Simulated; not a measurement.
V2O3 under strain: Coordination and ¹⁷O quadrupole coupling

Cell: a structure deposited in the COD, relaxed with PBE at fixed cell and then changed (z compressed by 3 %, ions relaxed).

```cif
data_structure
_symmetry_space_group_name_H-M 'P 1'
_symmetry_Int_Tables_number 1
_cell_length_a 4.9788
_cell_length_b 4.9788
_cell_length_c 5.4267
_cell_angle_alpha 118.737
_cell_angle_beta 118.737
_cell_angle_gamma 60.318
_cell_volume 97.13
loop_
_atom_site_label
_atom_site_type_symbol
_atom_site_fract_x
_atom_site_fract_y
_atom_site_fract_z
_atom_site_occupancy
V1 V 0.16078 0.65750 0.97287 1
V2 V 0.34250 0.83922 0.52713 1
V3 V 0.83922 0.34250 0.02713 1
V4 V 0.65750 0.16078 0.47287 1
O5 O 0.92345 0.75244 0.24650 1
O6 O 0.24756 0.07655 0.25350 1
O7 O 0.07655 0.24756 0.75350 1
O8 O 0.75244 0.92345 0.74650 1
O9 O 0.42574 0.57426 0.75000 1
O10 O 0.57426 0.42574 0.25000 1
```

Atom numbers follow the list; atoms alike are taken as one site, whose name carries the number of the first.

Level of theory: DFT, PBE, plane waves and PAW, scalar-relativistic, collinear spin, 420 eV cutoff, Γ-centred 9×9×8 k-points, Fermi–Dirac smearing 0.05 eV. Start moments as typed (μB): 2 on each V, none on the rest.

Q(¹⁷O) = -25.58 mb.

Q: Order the O environments from the weakest to the strongest quadrupole coupling.
A. O5: 4 V at 1.95–2.07 Å
B. O9: 4 V at 1.97–2.04 Å

A: A (2.19 MHz, η = 0.30), B (2.52 MHz, η = 0.04).

With no gap above 0.1 eV, as in a metal, the gradients converge slowly in k; expect changes of a tenth or more on a denser mesh. Semilocal functionals can leave a metal where correlation in the d or f shell opens a gap in the real compound, and that would change the values at and beside V. Measured V2O3 orders antiferromagnetically, but in this run all moments are parallel, as the start or the cell imposes: fields and spin densities carried over to other atoms belong to this order alone, and gaps, moments and gradients can differ too.

Timing: the run behind this (10 atoms in its input) took 84 s (wall time) on 4 threads of Intel Xeon Platinum 8488C (Sapphire Rapids), with a peak memory of 1.9 GiB. Launch command: `dft run input.yaml --threads 4 --pin off --max-ram 8192MiB --backend cpu --events-out ev --progress --plain --runs-dir out`. The host was shared, and the program was a development build.
